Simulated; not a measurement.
**Property card for TlI**

Theory: DFT PBE, scalar-relativistic, plane waves, PAW.

Settings: cutoff 420 eV, Γ-centred mesh 6×6×6 on the computed 2-atom cell, Gaussian smearing of 0.02 eV; no spin polarisation.

The structure is relaxed at this level of theory with its symmetry kept, and needn't be the ground state of this composition.

```
Tl I
1.0
    -2.85574    2.85574    3.83728
     2.85574   -2.85574    3.83728
     2.85574    2.85574   -3.83728
Tl I
1 1
Direct
  0.25000 0.75000 0.50000
  0.00000 0.00000 0.00000
```

| Quantity | Value |
| --- | --- |
| Space group | I-4m2 (No. 119) |
| Volume per atom | 62.59 Å³ |
| Formation energy from the elements' standard states (uncorrected) | -0.602 eV/atom |
| Kohn–Sham band gap | 2.60 eV |
| Orbital (Löwdin) character of the top 1 eV of the valence band | I 5p 80 %, Tl 6s 14 % |
| Orbital (Löwdin) character of the lowest 1 eV of the conduction band | Tl 6p 86 % |
| Bader charge by site (e) | Tl (1 in the cell) 0.59, I (1 in the cell) -0.59 |

Spin-orbit coupling is left out, which matters for the bands of heavy elements.

The cell was found from a structure generator's guess, not taken from experiment. Kohn–Sham gaps at this level usually fall short of measured ones. Löwdin shares on free-atom orbitals overweight diffuse shells in the empty bands.

Wall time of the runs with 2 atoms in the input, where recorded: PBE cell relaxation, 7.4 s; PBE single point, 25 s. They ran on one thread of Intel Xeon 6975P-C (Granite Rapids). Launch command: `dft run input.yaml --threads 1 --pin off --max-ram 3072MiB --backend cpu --events-out ev --progress --plain --runs-dir out`. Each time covers all that its run computed. The hosts were shared with other jobs. The program was a development build.
